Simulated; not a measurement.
**Structure relaxation of CsTl**

All numbers below come from DFT PBE, scalar-relativistic, plane waves, PAW. Cutoff 420 eV, Γ-centred k mesh, Gaussian smearing, no spin polarisation in the final step.

CsTl was placed on the nickel arsenide structure type (P6_3/mmc, No. 194), with Cs in place of Ni, Tl in place of As, at a guessed volume.

```xyz
4
Lattice="4.8075 0.0000 0.0000 -2.4037 4.1634 0.0000 0.0000 0.0000 6.8678" Properties=species:S:1:pos:R:3 pbc="T T T"
Cs    0.0000    0.0000    0.0000
Cs    0.0000    0.0000    3.4339
Tl    0.0000    2.7756    1.7170
Tl    2.4037    1.3878    5.1509
```

Cell and atoms relax at zero pressure; the relaxation can't lower the symmetry of the start. After a coarse first stage the cell is made exact in the group found at 0.06 Å.

Energies over the elements count from the elements' standard structures at the same level, with no empirical corrections.

(1) Describe the relaxed structure.

(2) What are its volume, energy, density and gap?

## Answers

(1) It keeps P6_3/mmc (No. 194), but not the shape of the type it started on. Conventional cell: a = 4.331 Å, c = 12.581 Å. Around Cs lie 6 Tl at 4.02 Å and 6 Cs at 4.33 Å; around Tl lie 6 Cs at 4.02 Å and 6 Tl at 4.33 Å.

```xyz
4
Lattice="4.3315 0.0000 0.0000 -2.1657 3.7511 0.0000 0.0000 0.0000 12.5811" Properties=species:S:1:pos:R:3 pbc="T T T"
Cs    0.0000    0.0000    0.0000
Cs    0.0000    0.0000    6.2905
Tl    0.0000    2.5008    3.1453
Tl    2.1657    1.2504    9.4358
```

(2) The volume per atom is 51.10 Å³, the density is 5.48 g/cm³ and the energy over the elements is 0.15 eV/atom. The gap on the 12×12×4 mesh is 0 eV (a metal).

The final run used a 12×12×4 mesh on its 4-atom cell and 0.10 eV smearing. For metals, differences of a few meV/atom aren't resolved. Spin–orbit coupling is left out. Symmetry constrained the relaxation, so the result can be a saddle point.

Cost: 3 runs of about 4.1 core-minutes in all, on Arm Neoverse V1 (shared hosts).